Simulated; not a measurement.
Steps from a short run of molecular dynamics on a 2×2×2 supercell (16 atoms) of ZnS (rocksalt), relaxed with r2SCAN; forces from PBEsol in a plane-wave code, 2×2×2 mesh, Fermi-Dirac smearing of 0.026 eV, constant energy and volume (NVE), started at 300 K. Computed, non-magnetic; the trajectory is short and the cell small, so nothing here is a converged average. The structure comes from a prototype and may be hypothetical.

Cell vectors in Å:
```
0.0000 5.0620 5.0620
5.0620 0.0000 5.0620
5.0620 5.0620 0.0000
```

**Question.** At 12 fs positions (Å), velocities (Å/fs) and forces (eV/Å) are
```
Zn -0.0195  0.0200  0.0426   -0.0016  0.0017  0.0035    0.0981  0.0230 -0.1357
S   2.5419  2.5398  2.4895    0.0011  0.0004 -0.0037    0.1541 -0.2720 -0.2347
Zn  2.5380  2.5443 -0.0055    0.0006  0.0011 -0.0005   -0.0346 -0.0361 -0.0527
S   5.0453  5.0027  2.5136   -0.0016 -0.0044 -0.0013   -0.1486  0.4131  0.0861
Zn  2.5077  0.0100  2.4978   -0.0019  0.0008 -0.0027    0.0783  0.0099  0.0803
S   5.0492  2.5404  5.0721   -0.0011  0.0007  0.0009   -0.0058 -0.0898  0.0649
Zn  5.0737  2.5119  2.5333    0.0010 -0.0016  0.0002   -0.0144 -0.0669  0.0182
S   7.6103  5.0826  5.0440    0.0011  0.0021 -0.0014   -0.2829  0.3269  0.0794
Zn -0.0107  2.5412  2.5602   -0.0009  0.0008  0.0024   -0.0090 -0.1344 -0.1066
S   2.5319  5.0250  5.0792    0.0003 -0.0030  0.0013    0.1680  0.0268 -0.0894
Zn  2.5325  5.0506  2.5543    0.0001 -0.0009  0.0019   -0.0655  0.0872 -0.0566
S   5.0709  7.6363  5.0405    0.0008  0.0030 -0.0017    0.0571 -0.4549  0.0607
Zn  2.5275  2.5312  5.0123   -0.0003  0.0000 -0.0041    0.0374 -0.0021  0.1123
S   5.0559  4.9747  7.6380   -0.0002 -0.0067  0.0035    0.2505  0.4713 -0.1472
Zn  5.1057  5.0628  5.0516    0.0036  0.0001 -0.0008   -0.1091  0.0244  0.1030
S   7.5774  7.6464  7.6228   -0.0015  0.0040  0.0027   -0.1737 -0.3261  0.2180
```
Where are the atoms one step (2 fs) later, and what forces do they feel?

**Answer.**
```
Zn -0.0226  0.0233  0.0495    0.1128  0.0230 -0.1605
S   2.5441  2.5404  2.4818    0.1916 -0.3043 -0.2685
Zn  2.5391  2.5465 -0.0064   -0.0405 -0.0358 -0.0597
S   5.0421  4.9941  2.5110   -0.1752  0.4557  0.0982
Zn  2.5039  0.0117  2.4924    0.0884  0.0121  0.0954
S   5.0471  2.5416  5.0739   -0.0069 -0.0898  0.0785
Zn  5.0756  2.5086  2.5337   -0.0200 -0.0668  0.0217
S   7.6124  5.0870  5.0412   -0.3252  0.3690  0.0882
Zn -0.0126  2.5427  2.5649   -0.0104 -0.1590 -0.1241
S   2.5326  5.0190  5.0818    0.1930  0.0191 -0.1060
Zn  2.5326  5.0488  2.5581   -0.0739  0.0909 -0.0642
S   5.0726  7.6420  5.0371    0.0648 -0.5086  0.0619
Zn  2.5270  2.5312  5.0042    0.0447 -0.0023  0.1242
S   5.0556  4.9616  7.6450    0.2897  0.5231 -0.1573
Zn  5.1128  5.0630  5.0500   -0.1252  0.0227  0.1162
S   7.5743  7.6542  7.6284   -0.2079 -0.3492  0.2561
```
The temperature goes from 266.0 to 257.2 K.

**Question.** At 20 fs the positions in Å are
```
Zn  -0.031   0.033   0.070
S    2.552   2.540   2.457
Zn   2.542   2.553  -0.010
S    5.031   4.972   2.504
Zn   2.493   0.017   2.477
S    5.041   2.545   5.080
Zn   5.081   2.498   2.535
S    7.616   5.103   5.034
Zn  -0.018   2.547   2.579
S    2.536   5.001   5.089
Zn   2.533   5.044   2.569
S    5.078   7.655   5.027
Zn   2.526   2.531   4.980
S    5.057   4.926   7.665
Zn   5.134   5.064   5.046
S    7.563   7.675   7.647
```
What are the forces, and how far does the free energy (smearing included) lie above that of step 0, with the atoms on their sites?

**Answer.** 8.1 meV an atom; forces in eV/Å:
```
Zn   0.155   0.015  -0.239
S    0.271  -0.365  -0.307
Zn  -0.054  -0.036  -0.082
S   -0.232   0.530   0.133
Zn   0.119   0.012   0.138
S   -0.006  -0.077   0.103
Zn  -0.035  -0.061   0.031
S   -0.427   0.431   0.109
Zn  -0.019  -0.231  -0.176
S    0.256   0.036  -0.153
Zn  -0.101   0.099  -0.080
S    0.078  -0.638   0.079
Zn   0.063   0.004   0.153
S    0.378   0.672  -0.175
Zn  -0.176   0.016   0.152
S   -0.270  -0.408   0.315
```

**Question.** At 36 fs the positions in Å are
```
Zn  -0.051   0.061   0.116
S    2.589   2.518   2.375
Zn   2.549   2.569  -0.021
S    4.988   4.942   2.492
Zn   2.467   0.031   2.438
S    5.023   2.549   5.102
Zn   5.095   2.470   2.539
S    7.601   5.168   5.019
Zn  -0.033   2.550   2.610
S    2.560   4.956   5.098
Zn   2.530   5.033   2.597
S    5.097   7.655   5.007
Zn   2.524   2.532   4.921
S    5.083   4.873   7.709
Zn   5.184   5.066   5.039
S    7.520   7.708   7.713
```
What are the forces, and how far does the free energy (smearing included) lie above that of step 0, with the atoms on their sites?

**Answer.** 9.4 meV an atom; forces in eV/Å:
```
Zn   0.233  -0.047  -0.449
S    0.263  -0.442  -0.166
Zn  -0.065  -0.042  -0.116
S   -0.294   0.611   0.130
Zn   0.183  -0.036   0.238
S    0.010  -0.082   0.154
Zn  -0.096  -0.073   0.035
S   -0.452   0.336   0.061
Zn  -0.060  -0.377  -0.324
S    0.358   0.098  -0.190
Zn  -0.185   0.125  -0.101
S    0.047  -0.755   0.166
Zn   0.090   0.073   0.191
S    0.489   1.038  -0.095
Zn  -0.354   0.019   0.217
S   -0.168  -0.447   0.249
```

**Question.** At 40 fs positions (Å), velocities (Å/fs) and forces (eV/Å) are
```
Zn -0.0541  0.0674  0.1248   -0.0008  0.0016  0.0022    0.2393 -0.0701 -0.4934
S   2.6012  2.5076  2.3525    0.0032 -0.0029 -0.0058    0.2449 -0.4286 -0.0967
Zn  2.5506  2.5724 -0.0240    0.0003  0.0009 -0.0009   -0.0634 -0.0438 -0.1075
S   4.9742  4.9413  2.4909   -0.0037  0.0003 -0.0002   -0.2789  0.5989  0.1097
Zn  2.4618  0.0339  2.4300   -0.0013  0.0008 -0.0020    0.1862 -0.0626  0.2556
S   5.0187  2.5491  5.1096   -0.0011  0.0000  0.0019    0.0152 -0.0840  0.1810
Zn  5.0983  2.4621  2.5407    0.0007 -0.0019  0.0003   -0.1216 -0.0722  0.0305
S   7.5921  5.1892  5.0162   -0.0026  0.0054 -0.0007   -0.3836  0.2590  0.0372
Zn -0.0374  2.5488  2.6156   -0.0010 -0.0004  0.0014   -0.0707 -0.3689 -0.3551
S   2.5707  4.9460  5.0984    0.0028 -0.0025 -0.0001    0.3537  0.0885 -0.1719
Zn  2.5283  5.0315  2.6030   -0.0005 -0.0004  0.0015   -0.2017  0.1290 -0.1042
S   5.1019  7.6459  5.0037    0.0014 -0.0027 -0.0007    0.0302 -0.7078  0.1645
Zn  2.5236  2.5322  4.9071    0.0000  0.0001 -0.0034    0.0932  0.1097  0.1918
S   5.0947  4.8716  7.7184    0.0033  0.0002  0.0023    0.4840  1.0350 -0.0598
Zn  5.1945  5.0662  5.0380    0.0026  0.0002 -0.0001   -0.4123  0.0199  0.2260
S   7.5073  7.7103  7.7332   -0.0034  0.0004  0.0051   -0.1145 -0.4020  0.1926
```
Where are the atoms one step (2 fs) later, and what forces do they feel?

**Answer.**
```
Zn -0.0556  0.0706  0.1289    0.2406 -0.0820 -0.5131
S   2.6079  2.5015  2.3408    0.2337 -0.4156 -0.0574
Zn  2.5512  2.5743 -0.0258   -0.0619 -0.0447 -0.0993
S   4.9666  4.9423  2.4904   -0.2651  0.5877  0.0976
Zn  2.4592  0.0355  2.4261    0.1856 -0.0786  0.2633
S   5.0166  2.5490  5.1135    0.0187 -0.0842  0.1964
Zn  5.0997  2.4582  2.5414   -0.1357 -0.0709  0.0277
S   7.5867  5.2002  5.0149   -0.3382  0.2124  0.0246
Zn -0.0395  2.5479  2.6183   -0.0762 -0.3564 -0.3692
S   2.5764  4.9411  5.0981    0.3461  0.0802 -0.1588
Zn  2.5273  5.0307  2.6061   -0.2088  0.1308 -0.1061
S   5.1046  7.6400  5.0024    0.0203 -0.6721  0.1589
Zn  2.5237  2.5325  4.9004    0.0942  0.1318  0.1913
S   5.1016  4.8727  7.7230    0.4754  1.0144 -0.0421
Zn  5.1996  5.0665  5.0379   -0.4439  0.0189  0.2292
S   7.5004  7.7109  7.7435   -0.0847 -0.3716  0.1568
```
The temperature goes from 236.4 to 244.9 K.

**Question.** At 52 fs positions (Å), velocities (Å/fs) and forces (eV/Å) are
```
Zn -0.0612  0.0861  0.1450   -0.0004  0.0015  0.0012    0.2286 -0.1367 -0.5798
S   2.6450  2.4641  2.2825    0.0040 -0.0043 -0.0057    0.1542 -0.2884  0.1834
Zn  2.5538  2.5830 -0.0355    0.0002  0.0008 -0.0010   -0.0466 -0.0456 -0.0100
S   4.9245  4.9571  2.4897   -0.0045  0.0023  0.0000   -0.1458  0.4811  0.0111
Zn  2.4481  0.0426  2.4089   -0.0010  0.0006 -0.0015    0.1601 -0.1851  0.2902
S   5.0064  2.5470  5.1370   -0.0010 -0.0003  0.0027    0.0488 -0.0692  0.2828
Zn  5.1055  2.4383  2.5450    0.0004 -0.0020  0.0004   -0.2090 -0.0528  0.0074
S   7.5552  5.2573  5.0086   -0.0034  0.0057 -0.0007   -0.0218 -0.0991 -0.0422
Zn -0.0508  2.5403  2.6284   -0.0012 -0.0010  0.0007   -0.1010 -0.2293 -0.4168
S   2.6111  4.9178  5.0944    0.0039 -0.0023 -0.0005    0.2686  0.0149 -0.0541
Zn  2.5204  5.0277  2.6204   -0.0009 -0.0002  0.0014   -0.2202  0.1408 -0.1168
S   5.1183  7.5997  4.9983    0.0013 -0.0048 -0.0002   -0.0448 -0.3881  0.0855
Zn  2.5249  2.5355  4.8685    0.0002  0.0005 -0.0031    0.0926  0.2731  0.1829
S   5.1443  4.8954  7.7459    0.0049  0.0036  0.0023    0.3761  0.7466  0.0500
Zn  5.2203  5.0682  5.0395    0.0017  0.0002  0.0003   -0.6199 -0.0085  0.2291
S   7.4656  7.7081  7.7969   -0.0034 -0.0006  0.0053    0.0800 -0.1539 -0.1026
```
Where are the atoms one step (2 fs) later, and what forces do they feel?

**Answer.**
```
Zn -0.0619  0.0890  0.1472    0.2226 -0.1455 -0.5859
S   2.6530  2.4554  2.2712    0.1338 -0.2516  0.2385
Zn  2.5543  2.5847 -0.0375   -0.0419 -0.0443  0.0184
S   4.9154  4.9620  2.4897   -0.1140  0.4502 -0.0108
Zn  2.4462  0.0437  2.4060    0.1509 -0.2113  0.2940
S   5.0045  2.5463  5.1427    0.0586 -0.0620  0.2999
Zn  5.1063  2.4342  2.5457   -0.2222 -0.0463  0.0018
S   7.5484  5.2687  5.0073    0.0531 -0.1740 -0.0560
Zn -0.0532  2.5383  2.6298   -0.1053 -0.1969 -0.4210
S   2.6190  4.9132  5.0933    0.2475  0.0000 -0.0270
Zn  2.5186  5.0273  2.6231   -0.2151  0.1433 -0.1194
S   5.1210  7.5900  4.9978   -0.0608 -0.3138  0.0631
Zn  2.5254  2.5366  4.8624    0.0909  0.3047  0.1803
S   5.1544  4.9029  7.7506    0.3448  0.6677  0.0684
Zn  5.2234  5.0686  5.0403   -0.6559 -0.0196  0.2254
S   7.4588  7.7067  7.8074    0.1130 -0.1006 -0.1697
```
The temperature goes from 288.6 to 294.5 K.

**Question.** At 56 fs positions (Å), velocities (Å/fs) and forces (eV/Å) are
```
Zn -0.0625  0.0918  0.1490   -0.0003  0.0014  0.0008    0.2154 -0.1534 -0.5894
S   2.6612  2.4464  2.2602    0.0041 -0.0046 -0.0054    0.1121 -0.2118  0.2948
Zn  2.5547  2.5863 -0.0395    0.0002  0.0008 -0.0010   -0.0365 -0.0423  0.0502
S   4.9061  4.9673  2.4897   -0.0046  0.0028  0.0000   -0.0803  0.4165 -0.0334
Zn  2.4443  0.0448  2.4032   -0.0009  0.0005 -0.0013    0.1405 -0.2388  0.2975
S   5.0027  2.5456  5.1487   -0.0009 -0.0004  0.0031    0.0701 -0.0535  0.3161
Zn  5.1070  2.4301  2.5464    0.0003 -0.0021  0.0004   -0.2342 -0.0387 -0.0043
S   7.5418  5.2799  5.0059   -0.0033  0.0055 -0.0007    0.1293 -0.2513 -0.0697
Zn -0.0557  2.5362  2.6308   -0.0013 -0.0011  0.0005   -0.1094 -0.1643 -0.4231
S   2.6273  4.9087  5.0922    0.0042 -0.0023 -0.0005    0.2251 -0.0145  0.0013
Zn  2.5167  5.0270  2.6257   -0.0010 -0.0001  0.0013   -0.2066  0.1460 -0.1223
S   5.1235  7.5798  4.9975    0.0013 -0.0051 -0.0002   -0.0774 -0.2349  0.0389
Zn  2.5258  2.5377  4.8565    0.0002  0.0006 -0.0029    0.0887  0.3357  0.1774
S   5.1648  4.9113  7.7553    0.0053  0.0044  0.0024    0.3093  0.5834  0.0861
Zn  5.2262  5.0689  5.0411    0.0013  0.0002  0.0005   -0.6907 -0.0327  0.2206
S   7.4520  7.7053  7.8178   -0.0033 -0.0008  0.0051    0.1448 -0.0453 -0.2406
```
Where are the atoms one step (2 fs) later, and what forces do they feel?

**Answer.**
```
Zn -0.0629  0.0945  0.1505    0.2070 -0.1604 -0.5902
S   2.6696  2.4372  2.2496    0.0891 -0.1690  0.3517
Zn  2.5551  2.5879 -0.0414   -0.0307 -0.0394  0.0851
S   4.8968  4.9732  2.4897   -0.0447  0.3801 -0.0565
Zn  2.4426  0.0456  2.4007    0.1289 -0.2675  0.3010
S   5.0009  2.5448  5.1551    0.0833 -0.0436  0.3310
Zn  5.1075  2.4259  2.5472   -0.2447 -0.0298 -0.0110
S   7.5353  5.2908  5.0044    0.2055 -0.3298 -0.0832
Zn -0.0583  2.5340  2.6316   -0.1134 -0.1325 -0.4233
S   2.6359  4.9041  5.0911    0.2014 -0.0279  0.0305
Zn  2.5147  5.0268  2.6282   -0.1940  0.1488 -0.1254
S   5.1260  7.5694  4.9972   -0.0946 -0.1523  0.0133
Zn  2.5264  2.5391  4.8507    0.0858  0.3653  0.1744
S   5.1756  4.9203  7.7602    0.2694  0.4948  0.1028
Zn  5.2285  5.0692  5.0421   -0.7235 -0.0479  0.2145
S   7.4455  7.7037  7.8279    0.1751  0.0111 -0.3146
```
The temperature goes from 298.6 to 300.5 K.

Run time: the PBEsol dynamics run behind this (16 atoms in its input) took 68 s on 4 threads of Arm Neoverse V1, with a peak memory of 0.96 GiB. Command: `dft run input.yaml --threads 4 --pin off --max-ram 3686MiB --backend cpu --events-out ev --progress --plain --runs-dir out`. The host was shared, so the time is rough. The program was a development build.
